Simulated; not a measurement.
input.yaml

```yaml
crystal:
  lattice:
    - [-2.847063397, 2.4953516999, 1.3089848193]
    - [2.4953516999, -2.847063397, 1.3089848193]
    - [2.8010143058, 2.8010143058, -1.9531454368]
  atoms:
    - { symbol: As, position: [0.0208380531, 0.9791619469, 0.0] }
    - { symbol: As, position: [0.7291619469, 0.2708380531, 0.5] }
hamiltonian:
  xc: lda
  pseudopotentials:
    kind: paw
    paw:
      As: "pseudopotentials/As.paw"
basis:
  ecutwfc: 420
  fft_grid_basis: typed
kpoints:
  mp_grid: { grid: [16, 16, 10], shift: [0, 0, 0] }
magnetization:
  spin_polarized: false
scf:
  occupations: { method: fermi_dirac, width: 0.1 }
  lower_state_search: "off"
output:
  stress: true
```

Output

```
Warning: the record states the generating functional pbe (its physics header spells it `PBE`), which answers neither for hamiltonian.xc's functional nor for the lda family's — results may be inconsistent (PPs are generated against a specific XC)
Engine: dft, aarch64-unknown-linux-gnu
Pseudopotentials: kind: paw
Pseudopotential: As, paw, valence charge 15, recommended cutoff 420 eV (normal) 
Functional definition: SPW92
  exchange = slater_x
  correlation = pw_c
Crystal: 2 atoms, lattice volume = 35.506 Å³
Basis set: ecut = 420 eV, 691 PW (Γ)
Bands: 19, of which v1, the nominal top of the filled ones, is band 15 counted from 1 (14 counted from 0)
Symmetry: 4 space group operations
Space group: C2/c (ITA 15), of the structure as read, at distance tolerance 3.3e-5 Å
k-points: 690 of 2560
Non-local potential: As, projectors of the file, l = 0: 2, l = 1: 2, l = 2: 3, l = 3: 1
PAW form: soft (Blöchl's): semilocal exchange-correlation on the pseudo side does not see the compensation charge
PAW frozen core: As, regenerated for the run's functional, and the local potential with it (the file was generated under x = pbe(κ = 0.804, μ = 0.2195149727645171), c = pbe(β = 0.06672455060314922))
PAW one-centre angular grid: As, 590 points (default); XC on 64 Gauss nodes
Initial density: superposition of atomic densities (neutral atoms: chi_scale 0, normalization atom), corrected by the library's trained network
Initial wavefunctions: pseudopotential atomic-orbital guess
Functional: x = slater, c = lda
SCF iter   1: F=—  HF=-9546.941793 eV  |F-HF|=—  |Δ(HF+E_count)|=         —  Δρ=6.23e-3  dr2=9.62e-3  ethr=1.77e-3  ⟨swp⟩=5.2  Hψ=61713  notcnv=0
SCF iter   2: F=—  HF=-9546.938885 eV  |F-HF|=—  |Δ(HF+E_count)|=   2.91e-3  Δρ=3.69e-3  dr2=4.23e-3  ethr=3.21e-5  ⟨swp⟩=1.0  Hψ=18637  notcnv=0
SCF iter   3: F=—  HF=-9546.937265 eV  |F-HF|=—  |Δ(HF+E_count)|=   1.62e-3  Δρ=5.26e-4  dr2=1.64e-4  ethr=1.41e-5  ⟨swp⟩=2.0  Hψ=16150  notcnv=0
SCF iter   4: F=—  HF=-9546.937171 eV  |F-HF|=—  |Δ(HF+E_count)|=   9.39e-5  Δρ=2.91e-4  dr2=2.48e-5  ethr=5.46e-7  ⟨swp⟩=2.0  Hψ=22784  notcnv=0
SCF iter   5: F=—  HF=-9546.937160 eV  |F-HF|=—  |Δ(HF+E_count)|=   1.08e-5  Δρ=5.19e-5  dr2=8.33e-7  ethr=8.25e-8  ⟨swp⟩=2.0  Hψ=23469  notcnv=0
SCF iter   6: F=-9546.937160 eV  HF=-9546.937160 eV  |F-HF|=7.38e-8  |Δ(HF+E_count)|=   7.19e-7  Δρ=1.52e-5  dr2=9.79e-8  ethr=3.33e-10  ⟨swp⟩=4.8  Hψ=50932  notcnv=0
SCF 1 converged in 6 iterations: F = -9546.937160 eV  dr2 = 9.79e-8
SCF converged after 6 iterations
Free energy (F): -9546.937160 eV
Harris-Foulkes:  -9546.937160 eV  (|F-HF|=7.38e-8)
Internal energy: -9546.915807 eV  (E = F + TS)
E sigma→0 (E₀):  -9546.926483 eV
Entropy (-TS):   -0.021353 eV (-10.676 meV/atom)
Fermi energy:    13.380170 eV
--- Per-component energies (eV) ---
  E_band       = -389.781022
  E_kinetic    = 211.920417
  E_local      = -2962.903456  (includes V_loc(G=0)·N_el)
  E_nonlocal   = -1330.499474
  E_hartree    = 1699.514169
  E_xc         = -161.021002
  E_vxc        = -163.048541  (∫ρ·V_xc dr)
  E_paw        = -3506.266991  (= ΣΔE_a)
  E_vpaw       = 455.722106  (= ΣTr[D̂ρ^β])
  E_aug_tail   = 0.000021  (compensation charges beyond the density's cutoff)
  E_ewald      = -3501.809951
  E_core_change = 4.150460  (= ΣΔE_core)
  E_smearing   = -0.021353  (= −TS)
  E_closure    = -0.000000  (closes the sum)
  Σ components = -9546.937160   (vs F -9546.937160, Δ=0.00e0)
--- Stress (GPa, compression-positive) ---
       14.162994       1.463203       0.231869
        1.463203      14.162994       0.231869
        0.231869       0.231869      14.132111
  P = ⅓ Tr σ = 14.1527 GPa (141.527 kbar)
```

Timing: the run behind this (2 atoms in its input) took 11 s of wall time on 2 threads of Arm Neoverse V1. The host was shared, so the time is rough. The program was a development build.
